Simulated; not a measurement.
## Two states of TiCu₂Ge

```yaml
crystal:
  lattice:
    - [4.37241, 0.00000, 0.00000]
    - [-2.24425, -3.77675, 0.00000]
    - [0.00000, 0.00000, 19.49240]
  atoms:
    - { symbol: Ge, position: [0.99795, 0.20086, 0.46370] }
    - { symbol: Ti, position: [0.27808, 0.82684, 0.56393] }
    - { symbol: Cu, position: [0.54884, 0.45959, 0.52161] }
    - { symbol: Cu, position: [0.26964, 0.83990, 0.43607] }
```

Single point with r2SCAN, dipole correction along c. Cutoff 500 eV, PAW datasets, 5×5×1 (shifted by 0, 0.5, 0 steps) k mesh, fermi-dirac filling (width 0.1 eV).

State A: Ti2 up (collinear spin). State B: no moments (no spin polarisation).

Task: Which state is lower, and how do they differ?

Result: State A is lower by 40.2 meV an atom at zero smearing; in free energy at this smearing B lies +35.7 meV an atom from A.

| state | free energy (meV/atom) | largest moment in a small sphere (μB) | net moment (μB/cell) | gap on mesh (eV) | pressure (GPa) | largest force (eV/Å) |
| --- | --- | --- | --- | --- | --- | --- |
| A | 0.0 | 1.08 | 1.49 | metal | -2.2 | 1.44 |
| B | 35.7 | 0.00 | 0.00 | 0.06 (under the smearing) | -2.8 | 1.68 |

Origin: a slab in vacuum, so it need not be a known compound. Caveats: the exchange-correlation potential is rough where the density is thin; the k mesh is coarse if the cell is a metal; stress is the mean over slab and vacuum; atoms or cell far from equilibrium.

Cost: of two timed runs behind this (inputs of 4 atoms), the shorter took 72 s of wall time and the longer 2.9 min, on one thread of Intel Xeon 6975P-C (Granite Rapids). Launch command: `dft run input.yaml --threads 1 --pin off --max-ram 2560MiB --backend cpu --events-out ev --progress --plain --runs-dir out`. The hosts were shared with other jobs. The program was a development build.
